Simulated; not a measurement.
input.yaml

```yaml
crystal:
  lattice:
    - [0.0, 2.8874521957, 2.8874521957]
    - [2.8874521957, 0.0, 2.8874521957]
    - [2.8874521957, 2.8874521957, 0.0]
  atoms:
    - { symbol: Pt, position: [0.125, 0.125, 0.125], spin: 1.0 }
    - { symbol: Pt, position: [0.875, 0.875, 0.875], spin: 1.0 }
hamiltonian:
  xc: pbe
  pseudopotentials:
    kind: paw
    paw:
      Pt: "pseudopotentials/Pt.paw"
basis:
  ecutwfc: 420
  fft_grid_basis: typed
kpoints:
  mp_grid: { grid: [15, 15, 15], shift: [0, 0, 0] }
magnetization:
  spin_polarized: true
scf:
  occupations: { method: fermi_dirac, width: 0.05 }
```

and its output:

```
Engine: dft, aarch64-unknown-linux-gnu
Pseudopotentials: kind: paw
Pseudopotential: Pt, paw, valence charge 18, recommended cutoff 420 eV (normal) 
Functional definition: PBE
  parameter kappa = 0.804
  parameter beta = 0.06672455060314922
  exchange = pbe_x(kappa = kappa, mu = beta*pi^2/3)
  correlation = pbe_c(beta = beta)
Crystal: 2 atoms, lattice volume = 48.148 Å³
Basis set: ecut = 420 eV, 941 PW (Γ)
Bands: 23, of which v1, the nominal top of the filled ones, is band 18 counted from 1 (17 counted from 0)
Symmetry: 48 space group operations
Space group: Fd-3m (ITA 227), of the structure as read, at distance tolerance 3.6e-5 Å
Magnetic group: BNS 227.128 (UNI 1630), of the structure as read, at distance tolerance 3.6e-5 Å
k-points: 120 of 3375
Non-local potential: Pt, projectors of the file, l = 0: 3, l = 1: 2, l = 2: 2, l = 3: 1
PAW form: soft (Blöchl's): semilocal exchange-correlation on the pseudo side does not see the compensation charge
PAW one-centre angular grid: Pt, 590 points (default); XC on 64 Gauss nodes
Initial density: superposition of atomic densities (chi_scale 0.1, normalization cell)
Starting moments: Σ|m| = 2 μB on 2 of 2 sites
Initial wavefunctions: pseudopotential atomic-orbital guess
Functional: x = pbe(κ = 0.804, μ = 0.2195149727645171), c = pbe(β = 0.06672455060314922)
SCF iter   1: F=—  HF=-25043.998666 eV  |F-HF|=—  |Δ(HF+E_count)|=         —  Δρ=4.25e-2 (↑4.25e-2 ↓2.31e-2)  dr2=1.52e0  dr2_m=1.54e-1  M=0.932 μB ∫|m|=0.932 μB  β_m=0.30  ethr=3.10e-3  ⟨swp⟩=5.7  Hψ=21584  notcnv=0
Mixer restart at iter 1: flushing history
spin=Collinear: Kerker preconditioning applied to the charge; magnetization (m = ρ↑ − ρ↓) channel mixes plain (no charge-response kernel on spin).
SCF iter   2: F=—  HF=-25043.931877 eV  |F-HF|=—  |Δ(HF+E_count)|=   6.68e-2  Δρ=3.03e-2 (↑3.03e-2 ↓1.69e-2)  dr2=7.44e-1  dr2_m=8.31e-2  M=0.886 μB ∫|m|=0.886 μB  β_m=0.64  ethr=3.10e-3  ⟨swp⟩=2.0  Hψ=8362  notcnv=0  defer=1
SCF iter   3: F=—  HF=-25043.904014 eV  |F-HF|=—  |Δ(HF+E_count)|=   2.79e-2  Δρ=4.51e-3 (↑4.27e-3 ↓4.51e-3)  dr2=1.40e-2  dr2_m=2.40e-3  M=0.720 μB ∫|m|=0.729 μB  β_m=0.82  ethr=2.07e-3  ⟨swp⟩=2.1  Hψ=9083  notcnv=0  defer=1
SCF iter   4: F=—  HF=-25043.902379 eV  |F-HF|=—  |Δ(HF+E_count)|=   1.64e-3  Δρ=2.48e-3 (↑2.48e-3 ↓8.90e-4)  dr2=3.51e-3  dr2_m=9.17e-4  M=0.626 μB ∫|m|=0.639 μB  β_m=0.91  ethr=3.90e-5  ⟨swp⟩=2.0  Hψ=12341  notcnv=0
SCF iter   5: F=—  HF=-25043.901351 eV  |F-HF|=—  |Δ(HF+E_count)|=   1.03e-3  Δρ=1.02e-3 (↑6.18e-4 ↓1.02e-3)  dr2=2.68e-4  dr2_m=2.40e-4  M=0.587 μB ∫|m|=0.600 μB  β_m=0.96  ethr=9.76e-6  ⟨swp⟩=2.2  Hψ=8272  notcnv=0
SCF iter   6: F=—  HF=-25043.901685 eV  |F-HF|=—  |Δ(HF+E_count)|=   3.34e-4  Δρ=3.61e-4 (↑3.61e-4 ↓3.45e-4)  dr2=1.02e-5  dr2_m=5.00e-5  M=0.528 μB ∫|m|=0.538 μB  β_m=0.98  ethr=7.46e-7  ⟨swp⟩=2.3  Hψ=9278  notcnv=0
SCF iter   7: F=—  HF=-25043.901728 eV  |F-HF|=—  |Δ(HF+E_count)|=   4.28e-5  Δρ=2.70e-4 (↑2.70e-4 ↓2.64e-4)  dr2=2.80e-6  dr2_m=3.06e-5  M=0.500 μB ∫|m|=0.510 μB  β_m=0.99  ethr=2.84e-8  ⟨swp⟩=2.2  Hψ=9941  notcnv=0
SCF iter   8: F=—  HF=-25043.901737 eV  |F-HF|=—  |Δ(HF+E_count)|=   9.71e-6  Δρ=7.17e-5 (↑5.02e-5 ↓7.17e-5)  dr2=1.02e-5  dr2_m=3.16e-7  M=0.437 μB ∫|m|=0.445 μB  β_m=0.99  ethr=7.77e-9  ⟨swp⟩=3.0  Hψ=12422  notcnv=0
SCF iter   9: F=—  HF=-25043.901748 eV  |F-HF|=—  |Δ(HF+E_count)|=   1.08e-5  Δρ=1.67e-5 (↑1.67e-5 ↓1.63e-5)  dr2=5.52e-7  dr2_m=1.04e-9  M=0.419 μB ∫|m|=0.427 μB  β_m=1.00  ethr=7.77e-9  ⟨swp⟩=2.0  Hψ=9977  notcnv=0
SCF iter  10: F=—  HF=-25043.901749 eV  |F-HF|=—  |Δ(HF+E_count)|=   9.69e-7  Δρ=5.47e-6 (↑4.34e-6 ↓5.47e-6)  dr2=4.23e-8  dr2_m=3.58e-10  M=0.419 μB ∫|m|=0.426 μB  β_m=1.00  ethr=1.53e-9  ⟨swp⟩=2.0  Hψ=7917  notcnv=0
SCF iter  11: F=-25043.901749 eV  HF=-25043.901749 eV  |F-HF|=2.69e-9  |Δ(HF+E_count)|=   4.33e-8  Δρ=7.56e-7 (↑7.56e-7 ↓7.28e-7)  dr2=6.74e-10  dr2_m=1.53e-11  M=0.419 μB ∫|m|=0.427 μB  ethr=1.17e-10  ⟨swp⟩=1.0  Hψ=15461  notcnv=0
SCF 1 converged in 11 iterations: F = -25043.901749 eV  dr2 = 6.74e-10
SCF converged after 11 iterations
Magnetization: 0.4194 μB (18.2097 up, 17.7903 down)
Absolute magnetization: 0.4273 μB (∫|ρ↑−ρ↓|, with the PAW one-centre terms)
Spin contamination: 0.0010 ħ² per cell (⟨S²⟩ above its minimum at these occupations)
Per-site moments (μB) at R_I (Å): [(0.19407434296127105, 1.0315003683968595), (0.19407434296127096, 1.0315003683968595)]
Free energy (F): -25043.901749 eV
Harris-Foulkes:  -25043.901749 eV  (|F-HF|=2.69e-9)
Internal energy: -25043.857512 eV  (E = F + TS)
E sigma→0 (E₀):  -25043.879631 eV
Entropy (-TS):   -0.044237 eV (-22.119 meV/atom)
Fermi energy:    12.638955 eV
--- Per-component energies (eV) ---
  E_band       = -632.905379
  E_kinetic    = 1272.124441
  E_local      = -4745.662187  (includes V_loc(G=0)·N_el)
  E_nonlocal   = 400.758113
  E_hartree    = 1810.320486
  E_xc         = -520.491791
  E_vxc        = -601.282076  (∫ρ·V_xc dr)
  E_paw        = -18908.968920  (= ΣΔE_a)
  E_vpaw       = -579.485425  (= ΣTr[D̂ρ^β])
  E_aug_tail   = 0.000403  (compensation charges beyond the density's cutoff)
  E_ewald      = -4351.938058
  E_smearing   = -0.044237  (= −TS)
  E_closure    = 0.000000  (closes the sum)
  Σ components = -25043.901749   (vs F -25043.901749, Δ=0.00e0)
```

Cost: a run of the calculation behind this (2 atoms in its input) took 10 s of wall time on 2 threads of Arm Neoverse V1, with a peak memory of 0.43 GiB. Launch command: `dft run input.yaml --threads 2 --pin off --max-ram 6144MiB --backend cpu --events-out ev --progress --plain --runs-dir out`. The host was shared, so the time is rough. The program was a development build.
